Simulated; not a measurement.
**H started on a Ti site next to Ti started in the widest void in cubic perovskite CaTiO3, 41 atoms, charge 0**

Theory: DFT, PBEsol, PAW, plane waves.

Command:

```sh
dft run in.yaml --threads 8 --pin off --max-ram 13300MiB --runs-dir r --events-out ev --progress --plain
```

The input less its lattice and atoms (starting moments on atoms near the defect: 1 μB in all):

```yaml
crystal:
  symmetry: { detect: false }
kpoints:
  mp_grid: { grid: [1, 1, 1], shift: [0.25, 0.25, 0.25] }
hamiltonian:
  xc: pbesol
magnetization:
  spin_polarized: true
scf:
  occupations: { method: fermi_dirac, width: 0.01 }
relax:
  f_tol: 0.03
  max_steps: 80
  escape_saddle: false
  adjacent_minimum: "off"
output:
  forces: true
  eigenvalues: true
  populations: true
```

Start:

```
Ca H Ti O
1.0
     7.68261    0.00000    0.00000
     0.00000    7.68261    0.00000
     0.00000    0.00000    7.68261
Ca H Ti O
8 1 8 24
Direct
  0.00239 0.99891 0.99702
  0.00012 0.00206 0.49930
  0.00289 0.50244 0.00063
  0.00476 0.49958 0.50080
  0.49984 0.00146 0.99465
  0.50019 0.00085 0.50500
  0.50422 0.49584 0.00365
  0.50251 0.49686 0.50097
  0.24973 0.25296 0.25027
  0.24761 0.25453 0.74952
  0.24921 0.74696 0.24893
  0.24749 0.74801 0.75306
  0.74982 0.24663 0.25113
  0.75051 0.25053 0.75005
  0.74425 0.75211 0.25350
  0.74986 0.74731 0.74519
  0.00037 0.24647 0.99813
  0.25606 0.24851 0.00027
  0.25399 0.25176 0.49929
  0.25019 0.74705 0.00121
  0.25309 0.75143 0.49777
  0.74858 0.25306 0.99638
  0.74844 0.25138 0.50061
  0.74978 0.75328 0.99522
  0.75167 0.74900 0.50047
  0.99719 0.25215 0.25154
  0.00290 0.25356 0.75383
  0.99913 0.75185 0.24677
  0.99701 0.74704 0.74713
  0.49981 0.25172 0.24896
  0.49972 0.24551 0.74979
  0.50228 0.74975 0.25242
  0.49664 0.75614 0.75186
  0.25022 0.99735 0.24914
  0.24833 0.99794 0.74579
  0.24604 0.50036 0.25646
  0.24439 0.50226 0.74945
  0.75109 0.99978 0.24907
  0.75093 0.00054 0.75592
  0.75024 0.49968 0.24792
  0.74969 0.49588 0.74901
```

Steps:

| step | energy less the first (eV) | largest force component (eV/Å) |
| --- | --- | --- |
| start | 0.000 | 11.298 |
| 1 | -4.710 | 8.631 |
| 2 | -8.040 | 3.992 |
| 3 | -9.719 | 1.417 |
| 4 | -10.363 | 1.294 |
| 5 | -10.939 | 1.376 |
| 6 | -11.495 | 1.426 |
| 7 | -11.989 | 1.436 |
| 8 | -12.731 | 1.261 |
| 9 | -13.425 | 1.140 |
| 10 | -14.113 | 1.098 |
| 11 | -14.913 | 1.109 |
| 12 | -15.488 | 1.877 |
| 13 | -16.156 | 0.938 |
| 14 | -16.567 | 0.514 |
| 15 | -16.972 | 0.847 |
| 16 | -17.510 | 0.710 |
| 17 | -18.183 | 1.237 |
| 18 | -18.656 | 1.120 |
| 19 | -18.981 | 1.104 |
| 20 | -19.077 | 1.134 |
| 21 | -19.275 | 0.932 |
| 22 | -19.586 | 0.913 |
| 23 | -19.995 | 1.271 |
| 24 | -20.398 | 0.970 |
| 25 | -20.712 | 0.726 |
| 26 | -21.006 | 0.268 |
| 27 | -21.091 | 0.184 |
| 28 | -21.097 | 0.069 |
| 29 | -21.098 | 0.084 |
| 30 | -21.100 | 0.018 |
| 31 | -21.100 | 0.018 |

A structure on the way, about -17.51 eV from the start:

```
Ca H Ti O
1.0
     7.68261    0.00000    0.00000
     0.00000    7.68261    0.00000
     0.00000    0.00000    7.68261
Ca H Ti O
8 1 8 24
Direct
  0.99145 0.95527 0.94165
  0.99357 0.95106 0.48990
  0.94027 0.54431 0.96885
  0.99993 0.48339 0.48068
  0.47738 0.97868 0.00437
  0.47139 0.01869 0.50975
  0.46892 0.48433 0.01099
  0.49689 0.51408 0.50222
  0.39973 0.27264 0.32072
  0.23997 0.24734 0.72785
  0.23837 0.76178 0.23886
  0.24535 0.73209 0.73642
  0.74286 0.24218 0.26720
  0.74751 0.25274 0.74656
  0.73493 0.74533 0.24250
  0.72838 0.75517 0.73617
  0.09645 0.26361 0.14370
  0.25728 0.18525 0.99111
  0.30007 0.28493 0.50390
  0.24255 0.78121 0.98213
  0.22727 0.69355 0.48355
  0.86749 0.22634 0.03168
  0.72880 0.30673 0.51106
  0.73657 0.79494 0.98740
  0.74564 0.71862 0.48938
  0.98849 0.20216 0.34328
  0.01040 0.32170 0.73954
  0.98314 0.79836 0.22637
  0.99279 0.71890 0.73903
  0.50246 0.31285 0.24618
  0.51673 0.20083 0.78501
  0.48533 0.69401 0.22889
  0.48994 0.80514 0.72276
  0.28368 0.98323 0.27807
  0.20571 0.00350 0.69469
  0.16027 0.48342 0.17838
  0.30760 0.50341 0.77008
  0.67701 0.00901 0.27741
  0.79948 0.00885 0.71004
  0.78369 0.50255 0.21653
  0.69741 0.50837 0.79322
```

End:

```xyz
41
Lattice="7.6826 0.0000 0.0000 0.0000 7.6826 0.0000 0.0000 0.0000 7.6826" Properties=species:S:1:pos:R:3 pbc="T T T"
Ca    7.5910    7.5216    7.4047
Ca    7.5927    7.3997    3.6975
Ca    7.5907    3.6721    7.4258
Ca    7.5856    3.7573    3.5912
Ca    3.7503    0.0729    0.1253
Ca    3.7504    0.1200    3.9208
Ca    3.7598    4.0659    0.0263
Ca    3.7574    4.0766    4.0581
H     3.7564    2.2810    2.4773
Ti    1.8421    1.9253    5.6190
Ti    1.8194    5.7088    1.8576
Ti    1.8274    5.7658    5.7178
Ti    5.8093    1.8665    1.8079
Ti    5.6438    1.9214    5.6333
Ti    5.6774    5.7353    1.8611
Ti    5.6759    5.7677    5.7190
Ti    1.6870    1.8455    1.8029
O     1.4844    1.6271    7.6434
O     2.2402    2.2230    3.7551
O     2.1254    6.0407    7.6284
O     1.5407    5.4698    3.7946
O     6.0088    1.6077    7.6400
O     5.2534    2.2287    3.7459
O     5.3661    6.0512    7.6234
O     5.9537    5.4540    3.7908
O     7.5884    1.6290    2.3385
O     7.5928    2.2831    5.4275
O     7.5870    6.1318    1.6529
O     7.5903    5.5568    6.0462
O     3.7442    2.1825    1.4869
O     3.7492    1.5493    5.9612
O     3.7450    5.3580    2.0717
O     3.7467    5.9976    5.3877
O     2.1451    0.0011    2.1479
O     1.5267    0.0092    5.4109
O     1.4532    3.8205    1.5861
O     2.1288    3.8383    6.0022
O     5.3416    7.6779    2.1521
O     5.9737    0.0073    5.3917
O     6.0340    3.8128    1.5633
O     5.3711    3.8333    6.0084
```

The run converged.

Time: 2.2 min of wall time on a shared host.

How much energy did the relaxation gain, and which atom moved most?

21.10 eV in 31 steps, from a start with small random displacements (neighbours that lie too close to an added atom are first pushed off) (the gain also holds any tilting of the ideal host); atom 17 (Ti) moved 2.48 Å, the median atom 0.40 Å (drift of the whole cell removed).

The moment started at 1 μB and ended at 1.0 μB; no other spin state is shown. The one k point has no symmetry partners, which can distort the end along one axis.

Hardware used: 8 threads of Intel Xeon 6975P-C. The machine was shared, and the program was a development build.
